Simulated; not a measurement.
The calculation used DFT PBE, scalar-relativistic, plane waves, PAW. All cells share a 420 eV cutoff and Γ-centred k meshes spaced at most about 0.3 Å⁻¹ (about 0.25 or finer for metals, 2π included). Collinear spin in cells that started with moments and kept them past the coarse steps, no spin elsewhere.

Temperature and zero-point effects are left out.

Two relaxed structures of Lu2MnBr:

A. (site moments Mn 3.4 μB)

```
CELL_PARAMETERS angstrom
4.04000 0.00000 0.00000
0.00000 4.04000 0.00000
0.00000 0.00000 5.87633
ATOMIC_POSITIONS crystal
Lu 0.50000 0.50000 0.00000
Lu 0.00000 0.00000 0.50000
Mn 0.00000 0.00000 0.00000
Br 0.50000 0.50000 0.50000
```

B. (site moments Mn 3.2 μB)

```
CELL_PARAMETERS angstrom
3.59746 0.00000 0.00000
-1.79873 3.11549 0.00000
0.00000 0.00000 8.46053
ATOMIC_POSITIONS crystal
Lu 0.33333 0.66667 0.72947
Lu 0.33333 0.66667 0.27053
Mn 0.00000 0.00000 0.50000
Br 0.66667 0.33333 0.00000
```

Problem. Which is lower in energy, and by how much?

Solution. B is lower, by 281 meV/atom. A has space group P4/mmm (No. 123), 24.0 Å³/atom and no gap on its mesh; B has space group P-6m2 (No. 187), 23.7 Å³/atom and no gap. In A, Lu on its first site has 4 Mn at 2.86 Å, 2 Br at 2.94 Å and 12 Lu at 4.04–4.10 Å; Mn is surrounded by 6 Lu at 2.86–2.94 Å; Br has 6 Lu at 2.86–2.94 Å; 1 more site not described. In B, Lu has 3 Mn at 2.84 Å, 3 Br at 3.09 Å, 6 Lu at 3.60 Å and 1 Lu at 3.88 Å; around Mn lie 6 Lu at 2.84 Å and 6 Mn at 3.60 Å; Br has 6 Lu at 3.09 Å and 6 Br at 3.60 Å. Both come from invented guesses.

No Hubbard U is applied to the 3d shell of Mn. Another magnetic order may lie lower. Cells relaxed within their symmetry can be saddle points.

Time and hardware: of two of the runs behind this (PBE cell relaxation; inputs of 4 atoms), the shorter took 11 min of wall time and the longer 13 min, on one thread of Arm Neoverse V1. Launch command: `dft run input.yaml --threads 1 --pin off --max-ram 2560MiB --backend cpu --events-out ev --progress --plain --runs-dir out`. The hosts were shared with other jobs. The program was a development build.
